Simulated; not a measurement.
# GdB2 (AlB2 type): a single-point run

Aim: a sound single-point run of GdB2 (AlB2 type). The structure is shown as the input types it.

Program: an electronic-structure code. Level of theory: DFT r2SCAN, scalar-relativistic, plane waves, PAW. These are calculated values, not measurements.

4 further runs of the same task are left out: 1 for a known fault of the program, 3 that didn't finish.

### 1 The structure to begin with

The structure is hexagonal, space group P6/mmm (No. 191). The conventional cell has a = 3.292 Å, b = 3.292 Å, c = 3.977 Å, α = 90.00°, β = 90.00°, γ = 120.00°. Gd (site symmetry 6/mmm) has 12 B at 2.75 Å as nearest neighbours. B (site symmetry -6m2) has 3 B at 1.90 Å and 6 Gd at 2.75 Å as nearest neighbours.

Structure file:

```
Gd B
1.0
     3.29207    0.00000    0.00000
    -1.64603    2.85101    0.00000
     0.00000    0.00000    3.97712
Gd B
1 2
Direct
  0.00000 0.00000 0.00000
  0.33333 0.66667 0.50000
  0.66667 0.33333 0.50000
```

### 2 The calculation

Input file input.yaml:

```yaml
crystal:
  lattice:
    - [3.292066544666, -2.886753358439e-11, 0.0]
    - [-1.646033272308, 2.851013258644, 0.0]
    - [0.0, 0.0, 3.9771233378]
  atoms:
    - { symbol: Gd, position: [0.0, 0.0, 0.0], spin: 7.0 }
    - { symbol: B, position: [0.3333333333333, 0.6666666666667, 0.5] }
    - { symbol: B, position: [0.6666666666667, 0.3333333333333, 0.5] }
basis:
  ecutwfc: 500
  ecutrho_ratio: 4
kpoints:
  mp_grid: { grid: [1, 1, 1] }
hamiltonian:
  xc: r2scan
scf:
  occupations: { method: gaussian, width: 0.05 }
  max_iter: 80
output:
  forces: true
  stress: true
magnetization:
  spin_polarized: true
```

Started as:

```bash
> dft run input.yaml --threads 2 --pin off --max-ram 3072MiB --backend cpu --events-out ev --progress --plain --runs-dir out
```

**Question.** How will this run end, and is anything wrong with its input?

The program finished normally, with warnings (stability check not made). It gives a pressure of 34 GPa, which is large; a structure far from rest gives such values too, whatever the setting.

The suspect setting: kpoints.mp_grid.grid is [1, 1, 1]. Band dispersion is ignored when only one k-point is used.

The test: set kpoints.mp_grid.grid to [12, 12, 8].

Of two timed runs behind this (inputs of 3 atoms), the shorter needed 2.5 s of wall time and the longer 41 s, on 2 threads of Intel Xeon Platinum 8175M (Skylake/Cascade Lake). The hosts were shared with other jobs. The program was a development build.
